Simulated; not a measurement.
Phonon dispersion of Zn2SeS

Level of theory: DFT PBE, scalar-relativistic, plane waves, PAW. Cutoff 420 eV, 8×8×6 k-points (Γ-centred), fixed occupations. No spin polarisation. Phonons by linear response, acoustic sum rule imposed.

Relaxed structure:
```yaml
crystal:
  lattice:
    - [3.95114, 0.00000, 0.00000]
    - [0.00000, 3.95114, 0.00000]
    - [0.00000, 0.00000, 5.58807]
  atoms:
    - { symbol: Zn, position: [0.50000, 0.00000, 0.73700] }
    - { symbol: Zn, position: [0.00000, 0.50000, 0.26300] }
    - { symbol: Se, position: [0.50000, 0.50000, 0.00000] }
    - { symbol: S, position: [0.00000, 0.00000, 0.50000] }
```

It was reached by relaxing an invented guess, and it needn't be the stable form of this composition. The q mesh is coarse, so values between its points are rough.

Force constants from linear response on a 2×2×1 q mesh.

Problem. Is the structure dynamically stable on the q mesh?

Solution. Yes, on this mesh: no mode is imaginary. Between the mesh points the interpolation dips to 16i cm⁻¹.

Problem. Give the frequencies (cm⁻¹) at the zone-boundary points of high symmetry (interpolated where a point lies off the q mesh).

Solution.
```json
{"point": "X", "q": "0.000 0.500 0.000", "frequencies": "62 73 92 93 147 156 202 207 218 262 281 302"}
{"point": "M", "q": "0.500 0.500 0.000", "frequencies": "74 77 77 82 194 200 204 204 207 279 284 284"}
{"point": "Z", "q": "0.000 0.000 0.500", "frequencies": "47 47 67 67 120 121 204 204 242 263 263 303"}
{"point": "R", "q": "0.000 0.500 0.500", "frequencies": "49 62 72 91 161 171 203 211 215 262 284 294"}
{"point": "A", "q": "0.500 0.500 0.500", "frequencies": "92 92 99 126 148 187 199 199 225 279 282 282"}
```

Time and hardware: the PBE phonon run behind this needed 14 min of wall time on one thread of Intel Xeon Platinum 8488C (Sapphire Rapids), with a peak memory of 2.1 GiB. The command was `dft run input.yaml --threads 1 --pin off --max-ram 2560MiB --backend cpu --events-out ev --progress --plain --runs-dir out`. The host was shared, and the program was a development build.
